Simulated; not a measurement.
# MnB: from a trial structure to a relaxed crystal

Computed with an electronic-structure code, DFT PBE, scalar-relativistic, plane waves, PAW. Cutoff 420 eV, Γ-centred k mesh, Gaussian smearing, collinear spin, first started from parallel moments.

MnB was placed on the caesium chloride structure type (Pm-3m, No. 221), with Mn in place of Cs, B in place of Cl, at a guessed volume.

```yaml
crystal:
  lattice:
    - [2.79350, 0.00000, 0.00000]
    - [0.00000, 2.79350, 0.00000]
    - [0.00000, 0.00000, 2.79350]
  atoms:
    - { symbol: Mn, position: [0.00000, 0.00000, 0.00000] }
    - { symbol: B, position: [0.50000, 0.50000, 0.50000] }
```

Cell and atoms relax at zero pressure; the relaxation can't lower the symmetry of the start. After a coarse first stage the cell is made exact in the group found at 0.06 Å.

Formation energies are uncorrected and refer to the elements' standard structures at the same level.

Problem. What does it relax into?

Solution. It keeps Pm-3m (No. 221). The result has the caesium chloride structure. Conventional cell: a = 2.527 Å. Around Mn lie 8 B at 2.19 Å and 6 Mn at 2.53 Å; around B lie 8 Mn at 2.19 Å and 6 B at 2.53 Å.

```cif
data_structure
_symmetry_space_group_name_H-M 'Pm-3m'
_symmetry_Int_Tables_number 221
_cell_length_a 2.5271
_cell_length_b 2.5271
_cell_length_c 2.5271
_cell_angle_alpha 90.000
_cell_angle_beta 90.000
_cell_angle_gamma 90.000
_cell_volume 16.14
loop_
_atom_site_label
_atom_site_type_symbol
_atom_site_symmetry_multiplicity
_atom_site_Wyckoff_symbol
_atom_site_fract_x
_atom_site_fract_y
_atom_site_fract_z
_atom_site_occupancy
Mn1 Mn 1 a 0.00000 0.00000 0.00000 1
B1 B 1 b 0.50000 0.50000 0.50000 1
```

Problem. What are its volume, energy, gap and moment?

Solution. The volume per atom is 8.07 Å³. The density is 6.77 g/cm³ and the energy over the elements is -0.02 eV/atom. The gap on the 22×22×22 mesh is 0 eV (a metal), the net moment per atom is 0.49 μB and the largest site moment is 0.94 μB.

The final run used a 22×22×22 mesh on its 2-atom cell and 0.10 eV smearing. The k mesh leaves about 4 meV/atom of noise in metals. Symmetry constrained the relaxation, so the result can be a saddle point. The steps took of the order of 70 core-seconds in all.

Cost: 3 runs of about 1.1 core-minutes in all, on Intel Xeon Platinum 8488C (Sapphire Rapids) (shared hosts).